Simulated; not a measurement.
## Candidate structures of TiCl2

Theory: DFT, PBE, all-electron LAPW, scalar-relativistic.

Each cell is taken as listed (from a database or a relaxation; residual pressures are under 0.6 GPa and forces under 0.08 eV/Å), on meshes of about 0.2 Å⁻¹ spacing; energies are extrapolated to zero smearing, with no zero-point or thermal terms. Other structures, the observed one among them, may be missing from this set and lie lower. No run is spin-polarised.

(1) Order the structures by energy per atom, lowest first, and give the differences.
A.
```
Ti Cl
1.0
     3.29200    0.00000    0.00000
    -1.64600    2.85095    0.00000
     0.00000    0.00000    7.31233
Ti Cl
1 2
Direct
  0.00000 0.00000 0.00000
  0.33333 0.66667 0.21818
  0.66667 0.33333 0.78182
```
(CdI2 type, relaxed by us; 13×13×7 mesh on the primitive cell, smearing 0.05 eV, P = 0.0 GPa)
B.
Space group Fm-3m (No. 225). a = 6.174 Å, b = 6.174 Å, c = 6.174 Å, α = 90.00°, β = 90.00°, γ = 90.00°
```
atom  site  symmetry       x       y       z
  Ti    4a      m-3m  0.0000  0.0000  0.0000
  Cl    8c      -43m  0.2500  0.7500  0.7500
```
(fluorite type, relaxed by us; 12×12×12 mesh on the primitive cell, smearing 0.08 eV, P = 0.0 GPa)

Results:

(1) A (0 meV/atom), B (508 meV/atom).

Of two timed runs behind this (inputs of 3 atoms), the shorter took 25 s of wall time and the longer 64 s, on one thread (processor not recorded). The program was a development build.
